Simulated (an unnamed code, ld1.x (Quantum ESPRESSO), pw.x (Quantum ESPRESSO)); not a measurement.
**carbon: does the TM potential hold in the solid?**

carbon, norm-conserving Troullier–Martins (Kleinman–Bylander form), made with ld1.x (Quantum ESPRESSO) 7.5 (PBEsol, scalar-relativistic). Core [He], reference 2s2 2p2. Waves: 2s (bound): rc 1.30 bohr; 2p (bound): rc 2.05 bohr; 3d channel at 0.3 Ry: rc 2.05 bohr. Local part: all-electron potential smoothed inside 2.05 bohr (lloc = -1). Core correction: a·sin(br)/r model core, default radius (core density twice the valence density).

Atomic tests: cutoffs needed: 35 Ry and 80 Ry (the cutoffs (Ry, on a coarse ladder) from which the occupation-weighted sum of valence levels, in a spherical-Bessel basis at the reference potential, stays within 10 and 1 mRy of its value at 400 Ry); ghost test: no extra level below or beside the all-electron valence levels (s, p, d, f tested) (spherical-Bessel basis up to 400 Ry, 20 bohr box); largest excitation error: +436 meV (all-electron minus pseudo) for 2s1 2p0, out of 7 test configurations.

Crystal test: fcc C in pw.x 7.5, no spin, 18³ k-points, Fermi–Dirac smearing 0.01 Ry, cutoffs 100/400 Ry. The reference is all-electron LAPW (unnamed code) with the same functional, mesh and smearing; V0 and B0 come from Birch–Murnaghan fits to the pressures at five volumes. Errors are pseudo minus all-electron; Δ is the rms difference of the E(V) curves that follow from these fits, minima aligned, over ±6 % about the mean V0. Mesh and smearing are coarse, so the numbers serve the comparison and aren't converged zero-temperature values; the lattice is a test structure that the element need not adopt.

All-electron: a0 = 3.037 Å (V0 = 7.00 Å³/atom), B0 = 172.8 GPa.

Problem. How far does the potential miss the all-electron equation of state?

Solution. mean pressure error (GPa): +5.30; a0 (Å): 3.069; a0 error (%): +1.05; B0 error (%): -4.2; Δ (meV/atom): 8.3. This is a poor potential for the solid.

| V (Å³/atom) | P all-electron (GPa) | P pseudo (GPa) |
| --- | --- | --- |
| 6.796 | 5.38 | 11.34 |
| 6.975 | 0.61 | 6.21 |
| 7.154 | -3.62 | 1.61 |
| 7.333 | -7.38 | -2.43 |
| 7.512 | -10.73 | -6.00 |

Problem. At the middle volume, how do free energy and pressure move when the wave cutoff is lowered (ecutrho kept at four times it)?

Solution.

```
cutoff (Ry)  shift of F (meV/atom)  shift of P (GPa)
         45                  +54.4             -0.28
         60                  +45.0             -1.58
         80                   +9.7             -1.86
```

The run at the middle volume (195 k-points, 7 iterations) took about 13 s on one core of a shared host (Neoverse-V1, 32 threads, 247 GiB, load 9).
